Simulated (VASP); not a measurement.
CrN: equation of state with PBE

CrN:

```
Cr N
1.0
     2.50869    0.00000    0.00000
     0.00000    2.50869    0.00000
     0.00000    0.00000    2.50869
Cr N
1 1
Direct
  0.50000 0.50000 0.50000
  0.00000 0.00000 0.00000
```

The cell was built by a generator and needn't be a form met in nature.

| Property | Result |
| --- | --- |
| Program | VASP 6.6.1 |
| Task | equation of state |
| Functional | PBE |
| Potentials or basis | VASP PAW PBE potentials, release 64 (Cr_pv, N) |
| Cutoff | 520 eV |
| k mesh | 11 × 11 × 11 |
| Occupations | fermi-dirac, width 0.05 eV |
| Spin | collinear spin, ferromagnetic start |
| Starting moments | [3.0, 0.0] μB |

```json
{
 "Equilibrium volume": "7.90 Å³/atom",
 "Bulk modulus": "313 GPa",
 "Pressure derivative of the bulk modulus": "5.1"
}
```

Energy against volume, from the lowest point:
| volume (Å³/atom) | energy (meV/atom) |
| --- | --- |
| 7.421 | 32.71 |
| 7.578 | 14.23 |
| 7.736 | 3.59 |
| 7.894 | 0.00 |
| 8.052 | 2.65 |
| 8.210 | 10.79 |
| 8.368 | 23.73 |

All runs of the series together: 2.9 min on 1 thread of Intel(R) Xeon(R) 6975P-C (Granite Rapids), with other jobs on the host.
